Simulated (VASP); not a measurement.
Runs of VASP 6.6.1 on Al32H2O49. The cell holds a slab with vacuum, 83 atoms: a = 9.518 Å, b = 9.518 Å, c = 23.672 Å, α = 90.00°, β = 90.00°, γ = 120.00°. The cell was built by a generator and needn't be a form met in nature.

```tsv
task	level	cell	gap on the mesh (eV)	largest force (eV/Å)
relaxation of the atoms	PBE+D3(BJ)	atoms relaxed	0.49	-
single point	PBE	as given	0.49	(a)
single point	RPBE	as given	0.47	6.25
single point	RPBE+D3(BJ)	as given	0.47	7.22
```

Alike in all rows: potentials or basis VASP PAW PBE potentials, release 64 (Al, O, H); no spin polarisation; k mesh 1 × 1 × 1; cutoff (eV) 400; smearing gaussian 0.05 eV.

Estimate the missing entries.

(a) 6.43.

Caveats: the PAW data sets were made with another functional, which shifts forces and pressure a little (some runs).

A k mesh can miss the band edges.

Time and hardware: 4 timed runs behind this (inputs of 83 atoms) took 98 s to 60 min of wall time each, on 8 MPI ranks of Intel Xeon 6975P-C (Granite Rapids). The hosts were shared with other jobs, which can slow a run.
